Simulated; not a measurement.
Bi2Se2S built on the tetradymite prototype: an output whose functional has been blanked. The cell was relaxed beforehand with r2SCAN+rVV10.

```
CELL_PARAMETERS angstrom
2.04757 1.18216 9.63149
-2.04757 1.18216 9.63149
0.00000 -2.36433 9.63149
ATOMIC_POSITIONS crystal
Bi 0.39635 0.39635 0.39635
Bi 0.60365 0.60365 0.60365
Se 0.21565 0.21565 0.21565
Se 0.78435 0.78435 0.78435
S 0.00000 0.00000 0.00000
```

```
scf.n_extra_bands = 5 over 34 filled bands (N_el = 68.0): the run solves 39 bands
Crystal: 5 atoms, lattice volume = 139.882 Å³
Basis set: ecut = 500 eV, 3563 PW (Γ), FFT grids on a1−a3, a2−a3, a3
Symmetry: 12 space group operations
Space group: R-3m (ITA 166)
k-points: 13 of 64
[warm-up without exact exchange]
SCF 1 stopped early in 6 iterations: F = -36686.343171 eV  dr2 = 5.54e-6
[exact exchange on]
preconditioner: auto → none  [insulator: Δε(μ)=0.952 eV  ℏωp=16.6 eV]
SCF 2 stopped early in 6 iterations: F = -36683.524175 eV  dr2 = 1.41e-7
hybrid outer 1: dexx = +1.073e-3 eV, tail = 1.89e-6 eV
SCF 3 converged in 3 iterations: F = -36683.524164 eV  dr2 = 3.39e-9
hybrid outer 2: dexx = +1.374e-8 eV, tail = 7.54e-9 eV, Δε = 4.94e-4 eV, ΔF = 1.90e-3 eV/Å
hybrid SCF converged: 2 outer / 9 inner (+6 warm-up)
Free energy (F): -36683.524164 eV
Fermi energy:    8.043409 eV
--- Per-component energies (eV) ---
  E_band       = -1113.894627
  E_kinetic    = 941.369234
  E_local      = -8403.711510
  E_nonlocal   = -34.667100
  E_hartree    = 3608.099563
  E_xc         = -519.757789
  E_vxc        = -561.124784
  E_exx        = -98.103811
  E_paw        = -25785.671406
  E_vpaw       = -107.149715
  E_vtau       = 31.396807
  E_ewald      = -6388.667096
  E_core_change = -2.413300
--- Forces (eV/Å), atoms counted from 1 ---
  atom   1  Bi      0.00000      0.00000      0.13266
  atom   2  Bi      0.00000      0.00000    -0.13266
  atom   3  Se      0.00000      0.00000      0.19414
  atom   4  Se      0.00000      0.00000    -0.19414
  atom   5  S       0.00000      0.00000      0.00000
--- Stress (GPa, compression-positive) ---
        0.382631       0.000000       0.000000
        0.000000       0.382631       0.000000
        0.000000       0.000000       0.210311
  P = ⅓ Tr σ = 0.3252 GPa (3.252 kbar)
--- Band table (eV; the first three rows and the last of 13) ---
  k-point 0: bands = […, 5.8935, 6.2082, 6.2082, 6.6158, 6.6158, 8.0434, 9.0016, 10.2044, 10.2044, 10.9309, …]
  k-point 1: bands = […, 4.7750, 5.6219, 6.2490, 6.5013, 6.6149, 7.4742, 10.0198, 11.0044, 11.0203, 11.5812, …]
  k-point 2: bands = […, 4.3178, 4.9923, 4.9959, 5.8468, 6.4758, 7.3619, 9.7575, 10.8481, 11.8331, 12.0046, …]
  k-point 12: bands = […, 6.3772, 6.3772, 6.4353, 6.4353, 6.7047, 7.5667, 9.3224, 10.4113, 10.4113, 10.8704, …]
```

The file bands.tsv (bands near the Fermi energy, numbered from 0, rounded):
```tsv
# k_distance	band_29	band_30	band_31	band_32	band_33	band_34	band_35	band_36	band_37
# fermi_ev = 8.043409
# [0, 0, 0] at k_distance = 0.000000
# [0.5, 0.5, 0.5] at k_distance = 0.326179
# [0.8232900054, 0.1767099946, 0.5] at k_distance = 1.318230
# [0.5, -0.1767099946, 0.1767099946] at k_distance = 1.542139
# [0.5, 0, 0] at k_distance = 2.084392
# [0.3383549973, -0.3383549973, 0] at k_distance = 2.614963
# [0.6616450027, 0, 0.3383549973] at k_distance = 2.834048
# [0.5, 0, 0.5] at k_distance = 3.330073
# levels_relative_to = fermi_ev
0.000	-1.835	-1.835	-1.428	-1.428	0.000	0.958	2.161	2.161	2.887
0.326	-1.666	-1.608	-1.608	-1.339	-0.477	1.279	2.368	2.368	2.827
1.318	-3.415	-2.858	-2.114	-1.206	-0.820	2.514	3.236	3.774	4.546
1.542	-3.415	-2.858	-2.114	-1.206	-0.820	2.514	3.236	3.774	4.546
2.084	-3.051	-3.048	-2.197	-1.568	-0.681	1.714	2.805	3.790	3.961
2.615	-3.158	-3.132	-2.054	-1.259	-0.837	2.536	3.466	3.540	4.784
2.834	-3.158	-3.132	-2.054	-1.259	-0.837	2.536	3.466	3.540	4.784
3.330	-2.736	-2.064	-1.953	-1.890	-1.122	2.169	2.846	3.317	3.789
```
In order the rows are Γ, T, H₂, H₀, L, S₀, S₂, F.

Q: Which level of theory was used?
A. r2SCANh
B. Hartree-Fock
C. LC-ωPBE
D. LDA

A: A. r2SCANh. The exchange loop and the term E_exx show exact exchange. The term E_vtau belongs to a meta-GGA, which reads the kinetic-energy density. r2SCANh gives a direct gap of 0.96 eV at Γ. Among hybrids the size of the gap and of E_exx follows the share and range of exact exchange. The stress of a hybrid is loosely converged here. The log narrows the family; the member has to be judged from the numbers.

Wall time 89 s on 1 × NVIDIA H100 80GB HBM3 with 2 threads of AMD EPYC 7R13 Processor (Zen 3) (shared host), load about 2.6 per core; peak host memory 3.9 GiB.

(Calculated; spin-unpolarised; the phase may be known or hypothetical.)

Spin-orbit coupling is left out; in compounds of Pb, Bi, Tl or Hg it can lower a gap by up to about 1 eV, split its edges or invert the bands.
